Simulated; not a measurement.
**Co, bcc: geometry optimisation**

Theory: DFT, LDA (PW92), plane waves (420 eV) with PAW, scalar-relativistic. (PAW data from PBE, frozen cores regenerated.)

k-point mesh 11×11×11, Fermi-Dirac smearing 0.05 eV, starting moments 1.70, -1.70 μB. Cell and atoms relax.

Starting structure:

```
Co
1.0
     2.80827    0.00000    0.00000
     0.00000    2.80827    0.00000
     0.00000    0.00000    2.80827
Co
2
Cartesian
  0.0000 0.0000 0.0000
  1.4041 1.4041 1.4041
```

Problem. The pressure at the start is -25.0 GPa. By how much does the volume change?

Solution. From 11.07 to 9.85 Å³ per atom, -11.1 %. The final cell has a = 2.700 Å.

Problem. How much energy does the relaxation gain?

Solution. 107.7 meV per atom.

Path of the relaxation (the plane waves are chosen anew near the end, which can shift the energy a little):

| step | E − E(final) (meV/atom) | V (Å³/atom) | P (GPa) | max force (eV/Å) |
| --- | --- | --- | --- | --- |
| 0 | 107.72 | 11.074 | -24.97 | 0.000 |
| 1 | 19.15 | 10.339 | -12.18 | 0.000 |
| 2 | 0.19 | 9.725 | 3.85 | 0.000 |
| 3 | -1.06 | 9.866 | -0.36 | 0.000 |
| 4 | -1.09 | 9.854 | -0.01 | 0.000 |
| 5 | 0.00 | 9.854 | -0.21 | 0.000 |
| 6 | -0.02 | 9.846 | 0.00 | 0.000 |
| 7 | 0.00 | 9.846 | 0.00 | 0.000 |

Problem. Which magnetic state does it end in?

Solution. antiferromagnetic, largest moment 0.56 μB in the atomic sphere; moments 0.56, -0.56 μB.

The run behind this (2 atoms in its input) took 18 s (wall time) on 2 threads (processor not recorded). The program was a development build.
